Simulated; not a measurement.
**TePt: the effect of target pressure**

TePt:

```xyz
2
Lattice="3.9549 0.0000 0.0000 -1.9774 3.4250 0.0000 0.0000 0.0000 3.8598" Properties=species:S:1:pos:R:3 pbc="T T T"
Pt    0.0000    0.0000    0.0000
Te    1.9774    1.1417    1.9299
```

Measurements of this composition are mostly on another form, of space group No. 166.

Alike in all runs:

- Program: an electronic-structure code
- Task: relaxation of cell and atoms
- Functional: r2SCAN
- Potentials or basis: built-in PAW
- Cutoff: 500 eV (not typed: the program's choice for these potentials)
- k mesh: 8 × 8 × 7
- Occupations: fermi-dirac, width 0.05 eV
- Spin: no spin polarisation

Each run relaxes the cell or the atoms first.

```tsv
target pressure	relaxed volume (Å³/atom)
0 GPa	22.20
2 GPa	21.80
5 GPa	21.28
10 GPa	20.54
20 GPa	?
30 GPa	18.33
```

Question: What does the run with target pressure 20 GPa give?

Answer: Relaxed volume 19.40 Å³/atom.

Worked out: In Murnaghan's law V^(-B') rises as a straight line in P. The other rows fit best with B' = 3.3, V0 = 22.19 Å³/atom and B0 = 113 GPa, which gives 19.30 Å³/atom at 20 GPa, against the run's 19.40.

Caveats: the volume moved by over 15 %; the plane-wave basis is chosen anew once the cell has moved, so the energies of steps on either side of that aren't comparable; the PAW data sets come from PBE, with cores solved anew for the run's functional, which leaves a small shift of forces and pressure.

Cost: 6 timed runs behind this (r2SCAN cell relaxation; inputs of 2 atoms) took 31 to 60 s of wall time each (median 38 s), on 2 threads of Arm Neoverse V2. Launch command: `dft run input.yaml --threads 2 --pin off --max-ram 5632MiB --backend cpu --events-out ev --progress --plain --runs-dir out`. The hosts were shared with other jobs. The program was a development build.
